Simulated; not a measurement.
# Te2Pd: the cost of one run

Method: DFT PBE, scalar-relativistic, plane waves, PAW, unless a step names another level.

7 further runs of the same task are left out: 7 set aside as unsound or not needed.

## Step 1: The structure to begin with

Symmetry: P-3m1, No. 164, trigonal system. Conventional cell: a = 4.103 Å, b = 4.103 Å, c = 5.204 Å, α = 90.00°, β = 90.00°, γ = 120.00°. Around Te (site symmetry 3m) lie 3 Pd at 2.74 Å. Pd (site symmetry -3m) has 6 Te at 2.74 Å as nearest neighbours.

As a file:

```cif
data_structure
_symmetry_space_group_name_H-M 'P-3m1'
_symmetry_Int_Tables_number 164
_cell_length_a 4.1028
_cell_length_b 4.1028
_cell_length_c 5.2045
_cell_angle_alpha 90.000
_cell_angle_beta 90.000
_cell_angle_gamma 120.000
_cell_volume 75.87
loop_
_atom_site_label
_atom_site_type_symbol
_atom_site_symmetry_multiplicity
_atom_site_Wyckoff_symbol
_atom_site_fract_x
_atom_site_fract_y
_atom_site_fract_z
_atom_site_occupancy
Te1 Te 2 d 0.66667 0.33333 0.26276 1
Pd1 Pd 1 a 0.00000 0.00000 0.00000 1
```

It came out lowest among 21 distinct ends of the trial cells. At a tolerance of 0.05 Å it has space group P-3m1 (No. 164).

## Step 2: Relaxing to 0.001 eV/Å, on the response runs' mesh and smearing

input.yaml reads:

```yaml
crystal:
  lattice:
    - [4.1028154265, 0.0, 0.0]
    - [-2.0514077133, 3.5531423864, 0.0]
    - [0.0, 0.0, 5.204463927]
  atoms:
    - { symbol: Te, position: [0.6666666667, 0.3333333333, 0.2627608575] }
    - { symbol: Te, position: [0.3333333333, 0.6666666667, 0.7372391425] }
    - { symbol: Pd, position: [0.0, 0.0, 0.0] }
basis:
  ecutwfc: 420
kpoints:
  mp_grid: { grid: [12, 12, 8] }
hamiltonian:
  xc: pbe
scf:
  occupations: { method: gaussian, width: 0.1 }
output:
  forces: true
  stress: true
  eigenvalues: true
relax:
  adjacent_minimum: "off"
  f_tol: 0.001
  max_steps: 60
  cell: { stress_tol: 0.01 }
```

Run with:

```
$ dft run input.yaml --threads 3 --pin off --max-ram 7680MiB --backend cpu --events-out ev --progress --plain --runs-dir out
```

Q: Estimate wall time and peak memory on 3 threads of Arm Neoverse V1, shared host.

About 20 s, with a peak of 0.54 GiB.
